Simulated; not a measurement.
A set of 12 reactions (hydrogen abstraction), with CCSD(T)/CBS values in kJ/mol:

```
                                                          reaction      ΔE
                          `N#[C][SnH3]` + H• → `N#[C][SnH2]`• + H₂  -118.6
                                `C[SiH2]C` + F• → `C[SiH]C`• + H–F  -182.3
                       `C[O][GaH][SH]` + H• → `C[O][Ga][SH]`• + H₂   -99.0
       `[OH][Ge]([F])([F])[F]` + H• → `[O][Ge]([F])([F])[F]`• + H₂    93.6
                          `[Cl][SnH3]` + Cl• → `[Cl][SnH2]`• + HCl  -114.0
                               `C[SiH2]C` + Cl• → `C[SiH]C`• + HCl   -36.9
                    `N#[C][GeH3]` + `[OH]`• → `N#[C][GeH2]`• + H₂O  -146.5
                                      `CBC` + Cl• → `C[B]C`• + HCl     8.7
`[OH][Ge]([F])([F])[F]` + `[CH3]`• → `[O][Ge]([F])([F])[F]`• + CH₄    82.0
                  `[NH2][GeH2][OH]` + F• → `[NH][GeH2][OH]`• + H–F  -108.5
                        `[SiH3][GeH3]` + H• → `[SiH2][GeH3]`• + H₂   -64.4
                  `C[SiH2]C` + `F[C](F)F`• → `C[SiH]C`• + `FC(F)F`   -65.2
```

Computed with an electronic-structure code on PBE0-D4/def2-TZVP structures; ΔE is electronic, products minus reactants. CBS: MP2 limit from def2 TZ/QZ plus the TZ coupled-cluster correction, frozen cores. This one scheme is used for every species, atoms too. Functionals use def2-TZVPP. Open shells (•) are unrestricted, without spin–orbit coupling. Spin–orbit coupling would lower the free atoms: a little for Cl, F. def2 core potentials past Kr. For Ga, Ge, Sn outer-core shells are correlated without core-valence functions, so the limit isn't a true one: a few kJ/mol of doubt a bond, and 10 to 20 or more in all where bonds break to atoms. Scalar relativity is left out up to krypton. One conformer a species, not always the lowest.

(1) Give the mean, mean absolute and largest difference (level minus CCSD(T)/CBS, kJ/mol) for: r2SCAN-D4, B97M-V, PBE0-D4, r2SCANh-D4, r2SCAN0-D4, PBE, r2SCAN0, CAM-B3LYP, CCSD/def2-SVP, CCSD(T)/def2-SVP, HF/def2-TZVPP, HF/def2-QZVPP, HF/CBS(def2), MP2/CBS(def2). (An estimate is asked.)

The largest T1 diagnostic in the set is 0.020, for `N#[C][GeH2]`• (customary mark 0.045).

CCSD(T)/CBS is a level of theory with its own doubt, and the functionals carry their triple-zeta basis error, so these figures describe this set and don't rank the functionals.

Results:

(1) The program gave:
| level | mean | mean absolute | largest |
| --- | --- | --- | --- |
| r2SCAN-D4 | -9.8 | 11.3 | -19.0 |
| B97M-V | -1.3 | 9.6 | -26.8 |
| PBE0-D4 | -3.8 | 5.7 | -14.6 |
| r2SCANh-D4 | -7.1 | 10.2 | -19.6 |
| r2SCAN0-D4 | -3.4 | 10.7 | -21.1 |
| PBE | -13.8 | 14.2 | -24.8 |
| r2SCAN0 | -3.7 | 10.8 | -21.4 |
| CAM-B3LYP | -1.6 | 6.7 | -16.0 |
| CCSD/def2-SVP | 12.1 | 17.6 | 39.0 |
| CCSD(T)/def2-SVP | 11.3 | 16.4 | 36.9 |
| HF/def2-TZVPP | 28.0 | 43.9 | 104.9 |
| HF/def2-QZVPP | 27.5 | 43.4 | 103.5 |
| HF/CBS(def2) | 27.4 | 43.3 | 103.3 |
| MP2/CBS(def2) | 0.8 | 15.4 | 39.4 |

Wall times of runs on species here (2 to 11 atoms): PBE0-D4/def2-TZVPP single point (27 runs), 0.05 to 12 s each on 2 to 4 threads; CCSD(T)/def2-QZVPP single point (9 runs), 0.15 to 44 s each on 2 to 4 threads, plus one NVIDIA H100 GPU for one of the runs; r2SCANh-D4/def2-TZVPP single point (27 runs), 0.2 to 21 s each on 2 to 4 threads; B97M-V/def2-TZVPP single point (27 runs), 0.15 to 24 s each on 2 to 4 threads; CCSD(T)/def2-TZVPP single point (27 runs), 0.1 s to 11 min each on 2 to 4 threads, plus one NVIDIA H100 GPU for 2 of the runs; PBE0-D4/def2-TZVP vibrational analysis (27 runs), 0.15 s to 2.3 min each on 2 to 4 threads. They ran on various AMD EPYC and Arm Neoverse processors (where recorded). Some hosts and some GPUs were shared, and the program was a development build.
